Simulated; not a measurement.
## Ti started on a Ba site in cubic perovskite BaZrO3, 40 atoms, charge +2

All numbers come from an electronic-structure code (PAW, plane waves, no spin–orbit coupling) at the single k point (¼, ¼, ¼) without its symmetry partners. The atoms were relaxed with PBEsol in a fixed cell; other functionals are single points on those atoms unless said otherwise. The valence top and gap of the host come from its small cell on a dense mesh, with the band extrema sought between the mesh points, lined up by the mean potential, PBEsol gap 3.17 eV, HSE06 gap 4.74 eV. The charge correction uses an assumed dielectric constant of 40.

Relaxed structure:

```
CELL_PARAMETERS angstrom
8.36196 0.00000 0.00000
0.00000 8.36196 0.00000
0.00000 0.00000 8.36196
ATOMIC_POSITIONS crystal
Ba 0.99677 0.01554 0.00456
Ba 0.00023 0.01322 0.49767
Ba 0.99449 0.48483 0.00565
Ba 0.99444 0.48991 0.49299
Ba 0.50372 0.01266 0.00068
Ba 0.50453 0.03018 0.49703
Ba 0.50661 0.49023 0.00683
Ti 0.46847 0.64004 0.53248
Zr 0.25189 0.25440 0.24855
Zr 0.26098 0.25997 0.73990
Zr 0.24096 0.74758 0.24668
Zr 0.23958 0.76379 0.76069
Zr 0.74795 0.25002 0.25278
Zr 0.75230 0.25446 0.74916
Zr 0.74346 0.74180 0.25745
Zr 0.75397 0.74728 0.75988
O 0.25232 0.27767 0.98950
O 0.24408 0.22123 0.49435
O 0.26129 0.72295 0.99794
O 0.27882 0.76729 0.50298
O 0.75740 0.22615 0.00008
O 0.76346 0.24857 0.50042
O 0.72464 0.75743 0.00717
O 0.70118 0.69530 0.51177
O 0.00008 0.22717 0.24324
O 0.01071 0.27838 0.74783
O 0.99324 0.75718 0.27618
O 0.00220 0.72301 0.73912
O 0.49989 0.24760 0.23607
O 0.50599 0.22199 0.75718
O 0.48859 0.69759 0.29922
O 0.49746 0.76815 0.72046
O 0.26010 0.99156 0.22437
O 0.23580 0.00179 0.76448
O 0.21944 0.49727 0.25887
O 0.32965 0.51198 0.67150
O 0.73065 0.98663 0.27002
O 0.77540 0.99150 0.73852
O 0.77029 0.49320 0.22853
O 0.74021 0.49757 0.78137
```

Chemical potentials μ are those of reference phases of the elements at zero temperature by the same functional (the usual solids, diamond for C, grey Sn, and the molecules H2, N2, O2, F2, Cl2, Br2 and S8).

```
functional  E(defect) − E(host) − Σ nμ + q·E_VBM (eV)  monopole (eV)  alignment (eV)  formation energy at E_F = VBM (eV)  moment (μB)                         wall time, shared host
    PBEsol                                      -0.77           0.24           -0.44                               -0.97  0 (no spin)  57 s on 7 threads of Neoverse-V2 (relaxation)
```

Problem. Estimate the formation energy and moment that HSE06 gives on these atoms.

Solution. -2.91 eV at E_F = VBM (-2.72 eV before the monopole term 0.24 eV and the alignment -0.43 eV), moment 0 (no spin).

Problem. How does the monopole term follow by hand for this cubic cell?

Solution. q²·α·e²/(4πε₀)/(2εL) with the Madelung constant α = 2.837 and e²/4πε₀ = 14.40 eV·Å: 4 × 2.837 × 14.40 / (2 × 40 × 8.362) = 0.24 eV.

HSE06 one-electron levels near the gap (the ten most localised at most), from the host's valence top, not corrected for the charge's images:

```csv
level (eV),spin,filling,atoms sharing it,element of the atom with most weight
-0.26,both,2.00,10.9,O
3.86,both,0.00,1.8,Ti
3.98,both,0.00,2.0,Ti
4.42,both,0.00,2.3,Ti
```

All elements are taken at their own reference at once; growth conditions shift these energies, within the limits that competing phases set.

The ideal cubic host may itself distort, and that gain is in these energies.

The runs had no spin; a d shell or close levels can favour a state with a moment.

One k point and a cell of this size can leave errors of several tenths of an eV in such numbers.
